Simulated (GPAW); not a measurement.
**CuO in GPAW: convergence with smearing width (eV)**

Crystal: CuO.

```
Cu O
1.0
     3.42205    0.00000    0.00000
     0.00000    3.42205    0.00000
     0.00000    0.00000    4.26046
Cu O
2 2
Direct
  0.00000 0.50000 0.00000
  0.50000 0.00000 0.50000
  0.00000 0.00000 0.25000
  0.00000 0.00000 0.75000
```

Measurements of this composition are mostly on another form, of space group No. 15.

```yaml
Program: GPAW 26.7.0
Task: convergence study
Functional: PBE
Potentials_or_basis: GPAW PAW data sets (gpaw-data 1.2.1)
Cutoff: 800 eV
Basis: pw
k_mesh: 5 × 5 × 4
Occupations: marzari-vanderbilt, width 0.5 eV
Spin: no spin polarisation
```

These are the settings of the first run; the series varies smearing width (eV), with any setting tied to it.

Hardware: 1 thread of Arm Neoverse V1 (shared host).

**Question.** The values tried are 0.5, 0.3, 0.2, 0.15, 0.1, 0.05, 0.025, 0.01, loosest first. From which on does the energy stay within 1 meV/atom of the tightest run that finished?

**Answer.** From 0.2 on.

| smearing width (eV) | energy less the tightest run, at zero smearing (meV/atom) | pressure (GPa) | SCF cycles | CPU time (s) | peak memory (GiB) |
| --- | --- | --- | --- | --- | --- |
| 0.5 | 1.11 | -1.66 | 13 | 54 | 0.2 |
| 0.3 | 1.66 | -1.74 | 13 | 57 | 0.2 |
| 0.2 | 0.51 | -1.75 | 13 | 58 | 0.2 |
| 0.15 | -0.06 | -1.73 | 13 | 55 | 0.2 |
| 0.1 | -0.34 | -1.70 | 13 | 54 | 0.2 |
| 0.05 | -0.16 | -1.67 | 13 | 54 | 0.2 |
| 0.025 | -0.06 | -1.67 | 13 | 54 | 0.2 |
| 0.01 | 0.00 | -1.67 | 13 | 56 | 0.2 |

Against the tightest run, the pressure stays within 0.1 GPa from 0.5 on. Narrower smearing needs a denser k mesh, so at a fixed mesh the narrowest width isn't the most accurate. The tightest run that finished is the yardstick and may itself not be fully converged.

Caveat, for the tightest run too: the k mesh is coarse (spacing up to 0.37 Å⁻¹), so the values aren't converged; with this Cu data set, volumes or pressures lay over 1.5 % or 2 GPa off other programs in two to four cells of ten; this smearing can pin the Fermi level at a band edge; the run has no spin polarisation.
